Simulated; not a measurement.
The calculation used DFT PBE, scalar-relativistic, plane waves, PAW. Cutoff 420 eV, Γ-centred meshes of about 0.25 Å⁻¹ or finer for metals and 0.3 Å⁻¹ for insulators (2π included), Gaussian smearing. No spin polarisation.

Relaxed forms of Sb2Se5:

Cell 1.

Space group C2/m (No. 12). a = 13.875 Å, b = 3.795 Å, c = 12.091 Å, α = 90.00°, β = 123.09°, γ = 90.00°
| atom | site | symmetry | x | y | z |
| --- | --- | --- | --- | --- | --- |
| Sb | 4i | m | 0.1722 | 0.0000 | 0.7967 |
| Se | 4i | m | 0.1610 | 0.0000 | 0.5716 |
| Se | 2d | 2/m | 0.0000 | 0.5000 | 0.5000 |
| Se | 4i | m | 0.6724 | 0.5000 | 0.0880 |

Cell 2.

Space group P-3m1 (No. 164). a = 3.977 Å, b = 3.977 Å, c = 15.809 Å, α = 90.00°, β = 90.00°, γ = 120.00°
| atom | site | symmetry | x | y | z |
| --- | --- | --- | --- | --- | --- |
| Sb | 2d | 3m. | 0.6667 | 0.3333 | 0.8775 |
| Se | 2c | 3m. | 0.0000 | 0.0000 | 0.4308 |
| Se | 2d | 3m. | 0.3333 | 0.6667 | 0.7765 |
| Se | 1a | -3m. | 0.0000 | 0.0000 | 0.0000 |

Problem. How do gap and energy differ between these forms?

Solution. Gaps on the mesh: 1.46 eV for cell 1, none for cell 2. Lowest in energy is cell 1; cell 2 lies 55 meV/atom higher. The lowest form also has the widest gap. Counting Se atoms around Sb (those within 1.25 times the shortest such distance or 1.15 times the sum of covalent radii): cell 1 (C2/m, 38.1 Å³/atom) has Sb 3; cell 2 (P-3m1, 30.9 Å³/atom) has Sb 6 and Se–Se pairs (shortest 2.19 Å).

Gaps are read on each cell's k mesh and can be smaller between its points; Kohn–Sham gaps at this level usually fall short of measured ones, and a small gap can close altogether. No dispersion correction is applied, so the spacing and binding between layers, chains or molecules are poorly described (C2/m, P-3m1), and this can change margins and order among such cells. Spin–orbit coupling, which can matter for Sb, is left out. With atoms moved at random, cell 1 and cell 2 came back. Some types were kept out of the candidates beforehand, so the set may lack a known form.

Timing: of two of the runs behind this (PBE cell relaxation; inputs of 7 atoms), the shorter took 1.8 min of wall time and the longer 11 min, on one thread of Intel Xeon 6975P-C (Granite Rapids). Launch command: `dft run input.yaml --threads 1 --pin off --max-ram 2560MiB --backend cpu --events-out ev --progress --plain --runs-dir out`. The hosts were shared with other jobs. The program was a development build.
